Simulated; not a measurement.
# ThSO (element-swapped structure): how the settings move a single-point run

Question: which choices in the input matter for ThSO (element-swapped structure)?

Program: an electronic-structure code. Level of theory: reference: DFT r2SCAN, plane waves, PAW, scalar-relativistic, no spin polarisation. These are calculated values, not measurements.

### 1 Starting point

Symmetry: P4/nmm, No. 129, tetragonal system. The conventional cell has a = 3.943 Å, b = 3.943 Å, c = 6.890 Å, α = 90.00°, β = 90.00°, γ = 90.00°. Th (site symmetry 4mm) has 4 O at 2.37 Å and 5 S at 3.03 to 3.08 Å as nearest neighbours. S (site symmetry 4mm) is surrounded by 5 Th at 3.03 to 3.08 Å. Around O (site symmetry -4m2) lie 4 Th at 2.37 Å.

Structure file:

```
CELL_PARAMETERS angstrom
3.94341 0.00000 0.00000
0.00000 3.94341 0.00000
0.00000 0.00000 6.89017
ATOMIC_POSITIONS crystal
Th 0.25000 0.25000 0.18955
Th 0.75000 0.75000 0.81045
S 0.25000 0.25000 0.63670
S 0.75000 0.75000 0.36330
O 0.75000 0.25000 0.00000
O 0.25000 0.75000 0.00000
```

### 2 The reference run

input.yaml reads:

```yaml
crystal:
  lattice:
    - [3.943409, 0.0, 0.0]
    - [0.0, 3.943409, 0.0]
    - [0.0, 0.0, 6.890169]
  atoms:
    - { symbol: Th, position: [0.25, 0.25, 0.18955] }
    - { symbol: Th, position: [0.75, 0.75, 0.81045] }
    - { symbol: S, position: [0.25, 0.25, 0.6367] }
    - { symbol: S, position: [0.75, 0.75, 0.3633] }
    - { symbol: O, position: [0.75, 0.25, 0.0] }
    - { symbol: O, position: [0.25, 0.75, 0.0] }
  symmetry: { tolerance: 0.0003 }
kpoints:
  mp_grid: { grid: [5, 5, 3], shift: [0, 0, 0] }
magnetization:
  spin_polarized: false
scf:
  occupations: { method: fermi_dirac }
hamiltonian:
  pseudopotentials: { kind: paw }
  xc: r2scan
basis:
  ecutwfc: 500
output:
  forces: true
  stress: true
  eigenvalues: true
```

Launch:

```console
$ dft run input.yaml --threads 1 --pin off --max-ram 2560MiB --backend cpu --events-out ev --progress --plain --runs-dir out
```

### 3 Variant: symmetry.detect false, tolerance left out

input.yaml, as its differences from that of step 2:

```diff
@@ -12,3 +12,3 @@
     - { symbol: O, position: [0.25, 0.75, 0.0] }
-  symmetry: { tolerance: 0.0003 }
+  symmetry: { detect: false }
 kpoints:
@@ -28 +28,5 @@
   eigenvalues: true
+  write_density: true
+  write_potential: true
+  elf: true
+  volumetric_format: npy
```

### 4 Changed: ecutrho_ratio 9

input.yaml, as its differences from that of step 2:

```diff
@@ -24,2 +24,3 @@
   ecutwfc: 500
+  ecutrho_ratio: 9
 output:
@@ -28 +29,5 @@
   eigenvalues: true
+  write_density: true
+  write_potential: true
+  elf: true
+  volumetric_format: npy
```

### 5 Changing settings: xc rpbe

input.yaml, as its differences from that of step 2:

```diff
@@ -21,3 +21,3 @@
   pseudopotentials: { kind: paw }
-  xc: r2scan
+  xc: rpbe
 basis:
```

Q: Predict the outcome of this session. Wanted: for each run, ending; energy change; pressure; gap; force.

As calculated:

```tsv
run	ending	energy change	pressure (GPa)	gap (eV)	force (eV/Å)	cycles	time
reference	converged	0	2.4	1.57	1.73	7	6.5 s
1: symmetry.detect false, tolerance left out	converged	0.0 meV/atom	2.4	1.57	1.73	7	34 s
2: ecutrho_ratio 9	converged	0.0 meV/atom	2.4	1.57	1.73	7	12 s
3: xc rpbe	converged	not comparable	5.6	1.22	1.83	6	2.9 s
```

Times don't compare one to one where runs were asked for different outputs or read a saved state (see the inputs); cycles may leave out searches for a lower state.

Residual by cycle in the longest SCF loop of each run; runs are numbered as in the table. The quantity is the density residual dr2, in eV.

```tsv
cycle	reference	run 1	run 2	run 3
1	0.225	0.225	0.225	0.00962
2	0.0204	0.0204	0.0204	0.00254
3	0.00307	0.00307	0.00307	0.00119
4	2.1e-4	2.1e-4	2.1e-4	2.4e-5
5	1.2e-5	1.2e-5	1.2e-5	1.3e-6
6	6.2e-7	6.2e-7	6.2e-7	8.9e-8
7	1.7e-8	1.7e-8	1.7e-8	-
```

Of the converged runs whose energies compare with the reference's, none moves it noticeably. The pressure spans 2.4 to 5.6 GPa over the reference and the converged variants. The gap spans 1.22 to 1.57 eV over the reference and the converged variants. The gap of the reference lacks spin-orbit coupling, though the cell holds Th.

The reference is no final answer either: spin-orbit coupling, which can shrink the gap with elements this heavy, is left out; the cell is far from equilibrium (forces up to 1.7 eV/Å), so its values aren't those of the relaxed material; the structure is made up and not relaxed.

Cost: 4 timed runs behind this (inputs of 6 atoms) took 2.9 to 34 s of wall time each, on one thread of Arm Neoverse V2. The hosts were shared with other jobs. The program was a development build.
